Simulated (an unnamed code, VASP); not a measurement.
Two plane-wave programs on MgSe

```
Mg Se
1.0
     4.22281    0.00000    0.00000
    -2.11140    3.65706    0.00000
     0.00000    0.00000    6.81216
Mg Se
2 2
Direct
  0.33333 0.66667 0.99809
  0.66667 0.33333 0.49809
  0.33333 0.66667 0.37691
  0.66667 0.33333 0.87691
```

Alike in both runs: task single point; functional PBE; k mesh 6 × 6 × 4; no spin polarisation.

```csv
,VASP,unnamed code
version,VASP 6.6.1,unnamed code
potentials or method,"VASP PAW PBE potentials, release 64 (Mg, Se)",plane waves
plane-wave cutoff (eV),520,420
occupations,"methfessel-paxton of order 1, width 0.2 eV","cold, width 0.2 eV"
valence electrons in the cell,16,52
```

```tsv
	VASP	unnamed code	unnamed code less VASP
gap on the k mesh at the Fermi level (eV)	2.65	2.66	+0.005
pressure (GPa)	1.1	1.1	+0.04
rms of the force components (eV/Å)	0.005	0.002	-0.0031
```

Atom by atom the forces differ by 0.003 eV/Å (rms over components). The two sets of potentials don't hold the same shells in valence.

PBE gaps usually lie below the measured ones, often by a third to a half.

Run times:

- unnamed code: 1.1 s of wall time on 4 threads (processor not recorded), started by `dft run input.yaml --threads 4 --pin off --max-ram 3686MiB --backend cpu --events-out ev --progress --plain --runs-dir out`.

Each run was timed once on a shared host, so it is rough. A time includes anything else that the run computed. The unnamed code was a development build.
